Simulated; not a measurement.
NbW:

```xyz
2
Lattice="0.0000 2.6793 2.6793 2.6793 0.0000 2.6793 2.6793 2.6793 0.0000" Properties=species:S:1:pos:R:3 pbc="T T T"
Nb    0.0000    0.0000    0.0000
W     2.6793    2.6793    2.6793
```

The cell was built by a generator and needn't be a form met in nature.

Below is the output of the program for this cell. Logs are shortened: lines on timing, memory, paths and dates and some standing lists are left out, and cuts for length are marked.

```text
Warning: output.stress: scf.convergence.dr2_threshold = 1e-7 eV (the SCF's general default) is looser than the 2e-10 eV advised for a printed stress (1e-10 eV for each atom of the cell: 2). What an SCF threshold leaves in a stress goes as its square root, and in the free energy as the threshold itself, and one threshold admits the most on a small cell: of the crystals measured, under no hybrid functional and no lock of the moments, on runs that ended without the residual-converged pass, on stresses that held no estimate of that error, the worst erred by over 100 MPa in a component at 1e-7 eV an atom and by under 5 at 1e-10. Set scf.convergence.dr2_threshold to 2e-10 eV or tighter. The threshold is an SCF's pass mark: one that does not reach it within its budget of iterations ends unconverged, or closes short of it on a stop that the run arms, and scf.convergence.dr2_threshold's page says what that costs each kind of run
Warning: output.stress: scf.exx.energy_threshold = 1e-6 eV is looser than the 2e-8 eV advised for a stress under a hybrid functional (1e-8 eV for each atom of the cell: 2). Every SCF of the exchange loop can meet its threshold on dr2 while the loop round them stops early: no threshold on dr2 bounds what that leaves in the stress. Set scf.exx.energy_threshold to 2e-8 eV or tighter. The threshold is the loop's pass mark: a loop that does not reach it within its budget of cycles ends unconverged, and scf.exx.energy_threshold's page has the law
Warning: RAYON_NUM_THREADS=2 ignored (pool sized by the plan → 2); use --threads N
Engine: dft, aarch64-unknown-linux-gnu
Pseudopotentials: kind: paw
Pseudopotential: Nb, paw, valence charge 13, recommended cutoff 500 eV (meta_gga), Nb.paw
Pseudopotential: W, paw, valence charge 14, recommended cutoff 500 eV (meta_gga), W.paw
Functional definition: r2SCAN0
  parameter a = 0.25
  parameter k0 = 0.174
  parameter k1 = 0.065
  parameter a1 = 4.9479
  exchange = (1 - a)*r2scan_x(k0 = k0, k1 = k1, a1 = a1) + a*exact_x
  correlation = r2scan_c
Crystal: 2 atoms, lattice volume = 38.469 Å³
Basis set: ecut = 500 eV, 941 PW (Γ), exchange–correlation on 120×120×120 points (64 copies of the dense FFT grid, shifted against one another)
Bands: 18, of which v1, the nominal top of the filled ones, is band 14 counted from 1 (13 counted from 0)
Symmetry: 48 space group operations
Space group: Fm-3m (ITA 225), of the structure as read, at distance tolerance 3.4e-5 Å
k-points: 10 of 125
Non-local potential: Nb, projectors of the file, l = 0: 3, l = 1: 2, l = 2: 2, l = 3: 1
Non-local potential: W, projectors of the file, l = 0: 3, l = 1: 2, l = 2: 2, l = 3: 1
PAW form: soft (Blöchl's): semilocal exchange-correlation on the pseudo side does not see the compensation charge
PAW frozen core: Nb, regenerated for the run's functional, and the local potential with it (the file was generated under x = pbe(κ = 0.804, μ = 0.2195149727645171), c = pbe(β = 0.06672455060314922))
PAW frozen core: W, regenerated for the run's functional, and the local potential with it (the file was generated under x = pbe(κ = 0.804, μ = 0.2195149727645171), c = pbe(β = 0.06672455060314922))
PAW one-centre angular grid: Nb, 590 points (default); XC on 160 Gauss nodes
[... 66 lines left out ...]
Frozen-core exchange: fock
Harris-Foulkes:  -14952.941508 eV  (|F-HF|=4.00e-11)
Internal energy: -14952.933453 eV  (E = F + TS)
E sigma→0 (E₀):  -14952.937480 eV
Entropy (-TS):   -0.008055 eV (-4.027 meV/atom)
Fermi energy:    17.438330 eV
--- Per-component energies (eV) ---
  E_band       = -310.077091
  E_kinetic    = 839.416132
  E_local      = -1560.498435  (includes V_loc(G=0)·N_el)
  E_nonlocal   = 123.767531
  E_hartree    = 522.805133
  E_xc         = -322.446383
  E_vxc        = -377.104413  (∫ρ·V_xc dr)
  E_exx        = -87.082774  (= α·E_x^exact, valence–valence)
  E_paw        = -11683.634463  (= ΣΔE_a)
  E_vpaw       = -226.855362  (= ΣTr[D̂ρ^β])
  E_aug_tail   = -0.000043  (compensation charges beyond the density's cutoff)
  E_vtau       = 19.752655  (kinetic-family band-sum trace: ∫τ·v_τ [+ j·A + Jᵃ·Aᵃ] dr)
  E_ewald      = -2781.398128
  E_core_change = -3.862023  (= ΣΔE_core)
  E_smearing   = -0.008055  (= −TS)
  E_closure    = -0.000000  (closes the sum)
  Σ components = -14952.941508   (vs F -14952.941508, Δ=-1.82e-12)
--- Forces (eV/Å), atoms counted from 1 ---
  atom   1  Nb    -0.00000000    -0.00000000     0.00000000
  atom   2  W      0.00000000    -0.00000000     0.00000000
  max |Σ_I F_I| component: 5.21e-29 eV/Å
--- Stress (GPa, compression-positive) ---
       -6.106855      -0.000000       0.000000
       -0.000000      -6.106855       0.000000
       -0.000000       0.000000      -6.106855
  P = ⅓ Tr σ = -6.1069 GPa (-61.069 kbar)
--- Band table (eV; the first three rows and the last of 10) ---
  k-point 0: bands = ["-62.2314", "-43.0528", "-24.6602", "-24.6602", "-24.6602", "-17.1512", "-17.1512", "-17.1512", "8.3327", "12.1771", "12.1771", "13.1264", "13.1264", "13.1264", "23.6842", "23.6842", "23.6842", "25.5666"]
  k-point 1: bands = ["-62.2299", "-43.0517", "-24.6754", "-24.6595", "-24.6595", "-17.2352", "-17.1917", "-17.1917", "9.3841", "12.8998", "12.8998", "13.0863", "13.8622", "13.8622", "22.3827", "22.7034", "22.7034", "23.2936"]
  k-point 2: bands = ["-62.2273", "-43.0496", "-24.7017", "-24.6572", "-24.6572", "-17.3686", "-17.2555", "-17.2555", "11.8342", "13.2056", "14.9623", "14.9623", "15.8397", "15.8397", "19.5677", "19.5677", "20.2528", "20.3658"]
  k-point 9: bands = ["-62.2260", "-43.0435", "-24.7521", "-24.7457", "-24.6730", "-17.2974", "-17.2328", "-17.1888", "12.5411", "12.5574", "13.9810", "14.3573", "15.6506", "18.4514", "18.5412", "20.2883", "20.5054", "21.3267"]
```

Question: Write the input and the command behind it.

Answer: Single point with r2SCAN0, no spin polarisation. The files as run (others can give the same):

input.yaml
```yaml
crystal:
  lattice:
    - [0.0, 2.67934, 2.67934]
    - [2.67934, 0.0, 2.67934]
    - [2.67934, 2.67934, 0.0]
  atoms:
    - { symbol: Nb, position: [0.0, 0.0, 0.0] }
    - { symbol: W, position: [0.5, 0.5, 0.5] }
hamiltonian:
  xc: r2scan0
  pseudopotentials: { kind: paw }
kpoints:
  mp_grid: { grid: [5, 5, 5] }
scf:
  occupations: { method: fermi_dirac, width: 0.05 }
output:
  forces: true
  stress: true
  eigenvalues: true
  write_density: true
  write_potential: true
  elf: true
  volumetric_format: npy
```

Potentials or basis: built-in PAW.
The run is started by
```bash
$ dft run input.yaml --threads 2 --pin off --max-ram 5632MiB --backend cpu --events-out ev --progress --plain --runs-dir out
```

Caveat: the k mesh is coarse (spacing up to 0.41 Å⁻¹), so the values aren't converged, least of all with exact exchange; the PAW data sets come from PBE, with cores solved anew for the run's functional, which leaves a small shift of forces and pressure; the thresholds are loose for stress.

Timing: a run of the r2SCAN0 single point behind this (2 atoms in its input) took 19 s of wall time on 2 threads of Arm Neoverse V2, with a peak memory of 1.1 GiB. The host was shared, and the program was a development build.
